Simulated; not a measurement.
Level of theory: DFT PBE, scalar-relativistic, plane waves, PAW. All cells share a 420 eV cutoff and Γ-centred k meshes spaced at most about 0.3 Å⁻¹ (about 0.25 or finer for metals, 2π included). Spin is collinear in cells that carry moments; the others ran without spin or lost their moments.

These are static total energies at zero pressure.

Problem. Order these relaxed structures of ReMoS4 by energy, lowest first, with the energy over the lowest of them.
A.
(no moments)
```xyz
6
Lattice="3.1590 0.0000 0.0000 -1.5795 2.7357 0.0000 0.0000 0.0000 14.2573" Properties=species:S:1:pos:R:3 pbc="T T T"
Re    0.0000    0.0000    7.1287
Mo    0.0000    0.0000    0.0000
S     0.0000    1.8238   12.6551
S     0.0000    1.8238    5.5361
S     1.5795    0.9119    8.7212
S     1.5795    0.9119    1.6023
```

B.
(parallel moments up to 0.4 μB)
```xyz
6
Lattice="3.2265 0.0000 0.0000 -1.6133 2.7943 0.0000 0.0000 0.0000 14.1033" Properties=species:S:1:pos:R:3 pbc="T T T"
Re    1.6133    0.9314    7.0517
Mo    0.0000    1.8628    0.0000
S     0.0000    0.0000    5.5486
S     1.6133    0.9314   12.5559
S     1.6133    0.9314    1.5474
S     0.0000    0.0000    8.5547
```

Solution. B (0 meV/atom), A (166 meV/atom). Forms: B P-6m2; A P-3m1. Counting S atoms around Mo and Re (those within 1.25 times the shortest such distance or 1.15 times the sum of covalent radii): B has Re 6, Mo 6; A has Re 6, Mo 6. Both come from invented guesses.

Weakly bound directions are ill-defined at this level, which has no dispersion term (P-6m2, P-3m1), and this can change margins and order among such cells. These runs have no spin–orbit coupling, which can matter for Re. In P-3m1 an odd number of electrons in the primitive cell allows no gap without spin; a larger cell or a magnetic state could open one. A magnetic state wasn't ruled out in cells without spin, among them P-3m1. Another magnetic order may lie lower. Cells relaxed within their symmetry can be saddle points. Some candidate types were left out of the draw beforehand, so a known form may be missing.
